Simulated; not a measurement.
ZnSnN₂, ordered on the zincblende lattice (P-4m2) with 4 atoms a cell, relaxed with r2SCAN. It is tetragonal, P-4m2 (No. 115); a = 3.382 Å, c = 4.700 Å in the conventional setting, 13.44 Å³ an atom. Zn is surrounded by 4 N at 2.05 Å; N is surrounded by 2 Zn at 2.05 Å and 2 Sn at 2.07 Å; Sn is surrounded by 4 N at 2.07 Å.

```
Zn N Sn
1.0
     3.38202    0.00000    0.00000
     0.00000    3.38202    0.00000
     0.00000    0.00000    4.69964
Zn N Sn
1 2 1
Direct
  0.00000 0.00000 0.00000
  0.00000 0.50000 0.24484
  0.50000 0.00000 0.75516
  0.50000 0.50000 0.50000
```

4 runs of a PAW code on this cell differ in the functional (and in the settings that go with it). Levels are in eV from each run's valence top; v1 is the last filled band, c1 the first empty one.

Run A, mean stress -0.5 GPa (compression positive):

| point | v4 | v3 | v2 | v1 | c1 | c2 |
| --- | --- | --- | --- | --- | --- | --- |
| Γ | -3.14 | -0.04 | -0.04 | 0.00 | 1.09 | 3.69 |
| X | -3.20 | -3.04 | -1.79 | -0.72 | 5.25 | 6.93 |
| M | -3.61 | -2.82 | -2.82 | -2.15 | 3.86 | 3.86 |
| Z | -2.18 | -2.18 | -1.16 | -1.16 | 4.04 | 4.41 |

Run B, mean stress 0.0 GPa (compression positive):

| point | v4 | v3 | v2 | v1 | c1 | c2 |
| --- | --- | --- | --- | --- | --- | --- |
| Γ | -3.05 | 0.00 | 0.00 | 0.00 | 0.32 | 3.03 |
| X | -3.09 | -2.74 | -1.77 | -0.59 | 4.28 | 6.02 |
| M | -3.54 | -2.65 | -2.65 | -1.98 | 3.19 | 3.19 |
| Z | -2.15 | -2.15 | -1.00 | -1.00 | 3.16 | 3.66 |

Run C, mean stress -5.0 GPa (compression positive):

| point | v4 | v3 | v2 | v1 | c1 | c2 |
| --- | --- | --- | --- | --- | --- | --- |
| Γ | -3.00 | -0.01 | 0.00 | 0.00 | 0.01 | 2.60 |
| X | -3.08 | -2.74 | -1.76 | -0.57 | 3.72 | 5.46 |
| M | -3.49 | -2.60 | -2.60 | -1.94 | 2.75 | 2.75 |
| Z | -2.13 | -2.13 | -0.98 | -0.98 | 2.74 | 3.21 |

Run D, mean stress -0.7 GPa (compression positive):

| point | v4 | v3 | v2 | v1 | c1 | c2 |
| --- | --- | --- | --- | --- | --- | --- |
| Γ | -3.18 | -0.05 | -0.05 | 0.00 | 1.72 | 4.39 |
| X | -3.25 | -3.09 | -1.82 | -0.75 | 5.98 | 7.67 |
| M | -3.65 | -2.85 | -2.85 | -2.19 | 4.56 | 4.56 |
| Z | -2.21 | -2.21 | -1.19 | -1.19 | 4.76 | 5.12 |

**Question.** Match the runs to LDA, r2SCAN, HSE06, PBE0.

**Answer.** A is HSE06, B is r2SCAN, C is LDA, D is PBE0. In order of the gap: LDA 0.01, r2SCAN 0.32, HSE06 1.09, PBE0 1.72 eV. The stress vanishes for r2SCAN, which relaxed the cell.

(Calculated; spin-unpolarised; the phase may be known or hypothetical.)

No spin-orbit coupling is included; it can move band edges with weight on the heavy atoms by tenths of an eV.

The program warns that its thresholds are loose for a hybrid's stress.

Gaps or overlaps of about a tenth of an eV are at the limit of these meshes: between the points read a gap can be smaller or closed.

The meshes of the hybrids are coarse, so their gaps aren't converged to the digits shown.

Wall times with 4 atoms in the input: LDA single point, 5.6 s; PBE band structure, 7.2 s; r2SCAN single point, 14 s; r2SCAN relaxation, 30 s; PBE relaxation, 39 s; PBE0 single point, 1.8 min; HSE06 single point, 1.8 min. They ran on 2 threads of Arm Neoverse V1. Launch command: `dft run input.yaml --threads 2 --pin off --max-ram 2211MiB --backend cpu --events-out ev --progress --plain --runs-dir out`. The times give a sense of scale, and aren't a controlled comparison. The hosts were shared, so the times are rough. The program was a development build.
